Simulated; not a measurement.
## Zn started at a second open point in zincblende AlN, 65 atoms, charge +2

All numbers come from an electronic-structure code (PAW, plane waves, no spin–orbit coupling) at the single k point (¼, ¼, ¼) without its symmetry partners. The atoms were relaxed with PBEsol in a fixed cell; other functionals are single points on those atoms unless said otherwise. The valence top and gap of the host come from its small cell on a dense mesh, with the band extrema sought between the mesh points, lined up by the mean potential, PBEsol gap 3.19 eV, HSE06 gap 4.55 eV, r²SCAN gap 3.94 eV. The charge correction uses an assumed dielectric constant of 8.5.

Cell: a = 8.755 Å, b = 8.755 Å, c = 8.755 Å, α = 90.00°, β = 90.00°, γ = 90.00°.

Nearest atoms after relaxation, from the placed atom (for vacancies from the middle of the vacant sites): N at 1.92 Å, N at 1.92 Å, N at 1.92 Å, N at 1.92 Å, Al at 2.38 Å, Al at 2.39 Å, Al at 2.39 Å, Al at 2.39 Å.

Chemical potentials μ are those of reference phases of the elements at zero temperature by the same functional (the usual solids, diamond for C, grey Sn, and the molecules H2, N2, O2, F2, Cl2, Br2 and S8).

```csv
functional,E(defect) − E(host) − Σ nμ + q·E_VBM (eV),monopole (eV),alignment (eV),formation energy at E_F = VBM (eV),moment (μB),"wall time, shared host"
PBEsol,-0.09,1.10,0.28,1.29,0 (no spin),7.3 s on NVIDIA GB300 (relaxation)
```

Task: Estimate the formation energy and moment that HSE06 gives on these atoms.

Result: -0.02 eV at E_F = VBM (-1.42 eV before the monopole term 1.10 eV and the alignment 0.30 eV), moment 0 (no spin). r²SCAN gives 1.16 eV.

Task: How does the monopole term follow by hand for this cubic cell?

Result: q²·α·e²/(4πε₀)/(2εL) with the Madelung constant α = 2.837 and e²/4πε₀ = 14.40 eV·Å: 4 × 2.837 × 14.40 / (2 × 8.5 × 8.755) = 1.10 eV.

HSE06 one-electron levels near the gap (the ten most localised at most), from the host's valence top, not corrected for the charge's images:

| level (eV) | spin | filling | atoms sharing it | element of the atom with most weight |
| --- | --- | --- | --- | --- |
| -0.10 | both | 2.00 | 33.4 | spread |
| -0.08 | both | 2.00 | 33.9 | spread |
| -0.08 | both | 2.00 | 33.9 | spread |
| 0.06 | both | 2.00 | 41.1 | spread |
| 0.06 | both | 2.00 | 41.1 | spread |

r²SCAN one-electron levels near the gap (the ten most localised at most), from the host's valence top, not corrected for the charge's images:

```csv
level (eV),spin,filling,atoms sharing it,element of the atom with most weight
-0.30,both,2.00,23.3,spread
-0.28,both,2.00,41.2,spread
-0.28,both,2.00,41.2,spread
-0.08,both,2.00,32.9,spread
-0.06,both,2.00,33.7,spread
-0.06,both,2.00,33.7,spread
0.08,both,2.00,41.0,spread
0.08,both,2.00,41.0,spread
```

All elements are taken at their own reference at once; growth conditions shift these energies, within the limits that competing phases set.

One k point and a cell of this size can leave errors of several tenths of an eV in such numbers.
